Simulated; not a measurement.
GaF3: stable or not

The structure comes from a generated guess, relaxed at this level; another structure or a mixture of phases may lie lower.

Computed with DFT PBE, scalar-relativistic, plane waves, PAW. The final run on the 12-atom cell used 420 eV, a Γ-centred 6×4×4 mesh, 0.02 eV smearing and no spin polarisation.

```yaml
crystal:
  lattice:
    - [3.81853, 0.00000, 0.00000]
    - [0.00000, 6.31180, 0.00000]
    - [0.00000, 0.00000, 7.51816]
  atoms:
    - { symbol: Ga, position: [0.00000, 0.00000, 0.24776] }
    - { symbol: Ga, position: [0.00000, 0.00000, 0.75224] }
    - { symbol: Ga, position: [0.00000, 0.50000, 0.00000] }
    - { symbol: F, position: [0.50000, 0.00000, 0.26053] }
    - { symbol: F, position: [0.00000, 0.00000, 0.00000] }
    - { symbol: F, position: [0.00000, 0.00000, 0.50000] }
    - { symbol: F, position: [0.00000, 0.69720, 0.20310] }
    - { symbol: F, position: [0.00000, 0.30279, 0.20310] }
    - { symbol: F, position: [0.50000, 0.00000, 0.73947] }
    - { symbol: F, position: [0.00000, 0.69720, 0.79690] }
    - { symbol: F, position: [0.00000, 0.30279, 0.79690] }
    - { symbol: F, position: [0.50000, 0.50000, 0.00000] }
```

The zero of energy is the elements' standard structures at the same level (F₂ as a molecule); no fitted shifts are applied.

Question: These tests were run: energy against the elements; random kick, then relaxation without symmetry; phonons on a 2×1×1 q mesh. What do they show?

Answer:

```
                                         test                             result
                  energy against the elements                     −2.522 eV/atom
random kick, then relaxation without symmetry                            returns
                    phonons on a 2×1×1 q mesh  imaginary modes down to 111i cm⁻¹
```

It fails one test: phonons on a 2×1×1 q mesh. So it isn't even a local minimum.

The kick test ran on a coarse mesh. The run for the phonons used a 6×4×4 k mesh.

Wall times, where recorded: PBE single point (12 atoms), 4.2 s; PBE cell relaxation (12 atoms), 20 s; PBE phonon run, 17 min. They ran on 4 threads of Arm Neoverse V1. Launch command: `dft run input.yaml --threads 4 --pin off --max-ram 8192MiB --backend cpu --events-out ev --progress --plain --runs-dir out`. Each time covers all that its run computed. The hosts were shared with other jobs. The program was a development build.
